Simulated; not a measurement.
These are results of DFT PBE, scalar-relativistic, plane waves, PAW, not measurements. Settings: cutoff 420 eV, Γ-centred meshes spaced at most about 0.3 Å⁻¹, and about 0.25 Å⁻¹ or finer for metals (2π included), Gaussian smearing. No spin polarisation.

Temperature and zero-point effects are left out.

Compare these two cells of Sn₄P, each relaxed at this level.

A.

```
Sn P
1.0
     5.28362    0.00000    0.00000
     0.00000    5.28362    0.00000
     0.00000    0.00000    5.28362
Sn P
4 1
Direct
  0.00000 0.50000 0.50000
  0.50000 0.50000 0.00000
  0.50000 0.00000 0.50000
  0.00000 0.00000 0.00000
  0.50000 0.50000 0.50000
```

B.

```
Sn P
1.0
     5.61848    0.00000    0.00000
     0.00000    5.61848    0.00000
     0.00000    0.00000    5.61848
Sn P
4 1
Direct
  0.50000 0.50000 0.50000
  0.00000 0.50000 0.50000
  0.50000 0.00000 0.50000
  0.50000 0.50000 0.00000
  0.00000 0.00000 0.00000
```

Problem. Which placement of the atoms is lower in energy, and by how much?

Solution. A is lower, by 0.63 eV/atom. The two share one framework of sites and differ in which element sits where. A has space group Pm-3m (No. 221), 29.5 Å³/atom and no gap on its mesh; B has space group Pm-3m (No. 221), 35.5 Å³/atom and no gap. Counting Sn atoms around P (those within 1.25 times the shortest such distance or 1.15 times the sum of covalent radii, 1.27 where that leaves under three; a plus sign parts nearer from farther groups; the shortest distance is added where it exceeds 1.18 times the sum of covalent radii), A has P 6 and B has P 12+8 from 4.0 Å. The denser one is the lower, and pressure would at first widen the difference. Even the lower one lies +0.34 eV/atom against the reference forms of the elements (uncorrected), so neither is stable at this level. In A, around Sn on a site of symmetry 4/mmm lie 2 P at 2.64 Å and 12 Sn at 3.74 Å; around Sn on a site of symmetry m-3m lie 12 Sn at 3.74 Å; P is surrounded by 6 Sn at 2.64 Å. In B, Sn on a site of symmetry m-3m is surrounded by 6 Sn at 2.81 Å; around Sn on a site of symmetry 4/mmm lie 2 Sn at 2.81 Å, 4 P at 3.97 Å and 8 Sn at 3.97 Å; P has 12 Sn at 3.97 Å (long against the sum of covalent radii). Both come from invented guesses. The lowest form computed isn't among them: it has space group P-3m1 (No. 164), 27.0 Å³/atom and lies 292 meV/atom below the best shown.

P stands nearly free of neighbours here, and without spin polarisation the energy of such atoms comes out too high.
